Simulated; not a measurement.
The elements of this relaxed trial sheet are hidden behind letters. Only a and b repeat, and vacuum parts the sheet from its images along c.

```
lattice vectors (Å)
   3.6518    0.0000    0.0000
  -1.8259    3.1625    0.0000
   0.0000    0.0000   29.8738
fractional positions
X 0.0000 0.0000 0.3013
Z 0.6667 0.3333 0.2528
Z 0.3333 0.6667 0.3497
```

These are results of DFT PBE, scalar-relativistic, plane waves, PAW, not measurements. Plane waves to 420 eV, a 12×12×1 mesh through Γ for the 3-atom cell and 0.02 eV Gaussian smearing; no spin polarisation.

| Item | Value |
| --- | --- |
| Layer group | p-3m1 (No. 72) |
| In-plane cell | a = 3.652 Å, b = 3.652 Å, γ = 120.0° |
| Area per atom | 3.85 Å² |
| Thickness between the outermost nuclei | 2.89 Å |
| Formation energy | −1.575 eV/atom |
| Gap on the 12×12×1 mesh of the 3-atom cell | 1.31 eV |

Energies are uncorrected and count from the elements' standard states at the same level.

Q: X is a d-block element of period 6 and Z is a p-block element of period 3. Which elements are they?

A: X = Hf, Z = S, so the formula is HfS2. Hf at height 1.45 Å has 6 S at 2.56 Å; S at height 0.00 Å has 3 Hf at 2.56 Å. Other elements may fit the hints; this set was computed.

These runs have no spin–orbit coupling, which can matter for Hf. Kohn–Sham gaps at this level usually fall short of measured ones. A structure relaxed within its symmetry needn't be a true minimum.

Wall times with 3 atoms in the input, where recorded: PBE single point, 3.7 s; PBE cell relaxation, 23 s. They ran on one thread of Arm Neoverse V2. Launch command: `dft run input.yaml --threads 1 --pin off --max-ram 3072MiB --backend cpu --events-out ev --progress --plain --runs-dir out`. Each time covers all that its run computed. The hosts were shared, so the times are rough. The program was a development build.
